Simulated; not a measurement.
**Single run: LaOF**

Run with:

```bash
dft run input.yaml --threads 1 --pin off --max-ram 2560MiB --backend cpu --events-out ev --progress --plain --runs-dir out
```

Input:

```yaml
crystal:
  lattice:
    - [2.029185, 3.514643, 0.0]
    - [-2.029185, 3.514643, 0.0]
    - [0.0, -2.343095, 6.722002]
  atoms:
    - { symbol: O, position: [0.1218, 0.1218, 0.3654] }
    - { symbol: O, position: [0.8782, 0.8782, 0.6346] }
    - { symbol: La, position: [0.2424, 0.2424, 0.7272] }
    - { symbol: La, position: [0.7576, 0.7576, 0.2728] }
    - { symbol: F, position: [0.3701, 0.3701, 0.1103] }
    - { symbol: F, position: [0.6299, 0.6299, 0.8897] }
  symmetry: { tolerance: 0.0003 }
kpoints:
  mp_grid: { grid: [5, 5, 5], shift: [0, 0, 0] }
magnetization:
  spin_polarized: false
scf:
  occupations: { method: fermi_dirac, width: 0.3 }
  n_extra_bands: 0
  max_iter: 50
hamiltonian:
  pseudopotentials: { kind: paw }
  xc: pbe
basis:
  ecutwfc: 420
output:
  forces: true
  stress: true
  eigenvalues: true
```

Origin of the cell: a known structure type with other elements, at an estimated volume, so it need not be a known compound.

Output:

```
Error: inconsistent input (scf.n_extra_bands, scf.occupations.method): n_bands = 24 leaves no empty band above the 24 bands per channel that the deck's 48 electrons occupy, and the occupations search for the Fermi level (a smearing at a finite width, or tetrahedra): a level found among occupied bands alone can fill a metal as an insulator; raise scf.n_extra_bands until at least […]
```

Why did it fail?

It holds too few bands: `scf.n_extra_bands` typed as 0; `scf.occupations` typed as { method: fermi_dirac, width: 0.3 }. The program refused the input.

Run time: the run behind this (6 atoms in its input) lasted 0.09 s of wall time on one thread of AMD EPYC 7R43 (Zen 3), with a peak memory of 0.097 GiB. The host was shared, and the program was a development build.
